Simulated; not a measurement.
# CsCl-type LaTe

Level of theory: DFT, PBE, scalar-relativistic, no spin polarisation; plane waves to 420 eV with PAW datasets, 10×10×10 k-mesh, Gaussian smearing of 0.05 eV; PAW files: the program's generated set soft_2.

```
La Te
1.0
     3.93839    0.00000    0.00000
     0.00000    3.93839    0.00000
     0.00000    0.00000    3.93839
La Te
1 1
Direct
  0.00000 0.00000 0.00000
  0.50000 0.50000 0.50000
```

This is a trial structure; measured cells of the compound in the Crystallography Open Database are in space group Fm-3m (rock salt).

The cell above was scaled in volume, its shape and atoms being fixed by the lattice's symmetry. Energies are counted from the cell above.

Cell and atoms are those of this level's equilibrium.

```json
{"V (Å³/atom)": "28.864", "ΔE (meV/atom)": "17.72", "P from the stress (GPa)": "3.62"}
{"V (Å³/atom)": "29.322", "ΔE (meV/atom)": "8.97", "P from the stress (GPa)": "2.51"}
{"V (Å³/atom)": "29.933", "ΔE (meV/atom)": "2.03", "P from the stress (GPa)": "1.15"}
{"V (Å³/atom)": "30.544", "ΔE (meV/atom)": "0.00", "P from the stress (GPa)": "-0.07"}
{"V (Å³/atom)": "31.155", "ΔE (meV/atom)": "2.37", "P from the stress (GPa)": "-1.16"}
{"V (Å³/atom)": "31.766", "ΔE (meV/atom)": "8.70", "P from the stress (GPa)": "-2.14"}
{"V (Å³/atom)": "32.682", "ΔE (meV/atom)": "24.74", "P from the stress (GPa)": "-3.43"}
{"V (Å³/atom)": "33.598", "ΔE (meV/atom)": "47.57", "P from the stress (GPa)": "-4.52"}
```

**Question.** Do the energies and the pressures agree? Compare −ΔE/ΔV between neighbouring points (1 meV/Å³ = 0.1602 GPa) with the mean of their pressures.

**Answer.** 
| interval (Å³/atom) | −ΔE/ΔV (GPa) | mean P (GPa) |
| --- | --- | --- |
| 28.86 to 29.32 | 3.1 | 3.1 |
| 29.32 to 29.93 | 1.8 | 1.8 |
| 29.93 to 30.54 | 0.5 | 0.5 |
| 30.54 to 31.15 | -0.6 | -0.6 |
| 31.15 to 31.77 | -1.7 | -1.6 |
| 31.77 to 32.68 | -2.8 | -2.8 |
| 32.68 to 33.60 | -4.0 | -4.0 |
They differ by 0.02 GPa at most.

**Question.** What do the two routes give for V0, B0 and B0′?

**Answer.** A third-order Birch–Murnaghan fit of the energies: V0 = 30.51 Å³/atom, B0 = 58 GPa, B0′ = 4.4. A polynomial of P in ln V, with B = −dP/d ln V at P = 0: V0 = 30.51 Å³/atom, B0 = 58 GPa, B0′ = 4.4.

B0·V0 = 58.0 GPa × 30.51 Å³ = 11.04 eV/atom sets the scale: near the minimum ΔE ≈ ½ B0 V0 x², with x = V/V0 − 1, and a pressure of 0.6 GPa squeezes the volume by about 1 %. At the ends of the curve: x = −5.4 % predicts 16.0 meV/atom and the run gives 17.7; x = +10.1 % predicts 56.6 meV/atom and the run gives 47.6. The lopsidedness is anharmonic: atoms resist being pushed together more than being pulled apart.

Spin–orbit coupling, which matters for such heavy elements, is left out. The cell is a metal with an odd number of electrons, and spin polarisation wasn't tried.

Run times: 8 of the runs behind this (PBE single point; inputs of 2 atoms) took 1.6 to 9.5 s of wall time each (median 1.7 s), on 2 threads of Arm Neoverse V2. Launch command: `dft run input.yaml --threads 2 --pin off --max-ram 2662MiB --backend cpu --events-out ev --progress --plain --runs-dir out`. The hosts were shared with other jobs. The program was a development build.
